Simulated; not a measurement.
# Ta4Mo: the cost of one run

Computed with an electronic-structure code (DFT PBE, scalar-relativistic, plane waves, PAW, unless a step's input says otherwise).

## Step 1: The structure to begin with

The structure is cubic, space group I-43m (No. 217). Conventional cell: a = 5.791 Å, b = 5.791 Å, c = 5.791 Å, α = 90.00°, β = 90.00°, γ = 90.00°. Ta (site symmetry 3m) has 1 Mo at 1.85 Å as nearest neighbours. Mo (site symmetry -43m) is surrounded by 4 Ta at 1.85 Å.

Coordinates:

```cif
data_structure
_symmetry_space_group_name_H-M 'P 1'
_symmetry_Int_Tables_number 1
_cell_length_a 5.0154
_cell_length_b 5.0154
_cell_length_c 5.0154
_cell_angle_alpha 109.471
_cell_angle_beta 109.471
_cell_angle_gamma 109.471
_cell_volume 97.11
loop_
_atom_site_label
_atom_site_type_symbol
_atom_site_fract_x
_atom_site_fract_y
_atom_site_fract_z
_atom_site_occupancy
Ta1 Ta 0.00000 0.63058 0.00000 1
Ta2 Ta 0.36942 0.36942 0.36942 1
Ta3 Ta 0.00000 0.00000 0.63058 1
Ta4 Ta 0.63058 0.00000 0.00000 1
Mo1 Mo 0.00000 0.00000 0.00000 1
```

The cell is invented: species swapped into a database cell of GeF4 (I-43m, No. 217), with Mo on the Ge sites and Ta on the F sites. Its size is a rough estimate.

## Step 2: Probe: one point on a coarse mesh

input.yaml

```yaml
crystal:
  lattice:
    - [-2.89562083, 2.89562083, 2.89562083]
    - [2.89562083, -2.89562083, 2.89562083]
    - [2.89562083, 2.89562083, -2.89562083]
  atoms:
    - { symbol: Ta, position: [0.0, 0.63058078, 0.0] }
    - { symbol: Ta, position: [0.36941922, 0.36941922, 0.36941922] }
    - { symbol: Ta, position: [0.0, 0.0, 0.63058078] }
    - { symbol: Ta, position: [0.63058078, 0.0, 0.0] }
    - { symbol: Mo, position: [0.0, 0.0, 0.0] }
basis:
  ecutwfc: 420
kpoints:
  mp_grid: { grid: [4, 4, 4] }
hamiltonian:
  xc: pbe
scf:
  occupations: { method: gaussian, width: 0.1 }
  lower_state_search: "off"
output:
  forces: true
  stress: true
  eigenvalues: true
```

Started as:

```
$ dft run input.yaml --threads 1 --pin off --max-ram 2560MiB --backend cpu --events-out ev --progress --plain --runs-dir out
```

Q: Estimate wall time and peak memory on 1 thread of Intel Xeon Platinum 8259CL at 2.50GHz (Skylake/Cascade Lake), shared host.

About 3.3 s, with a peak of 0.38 GiB.
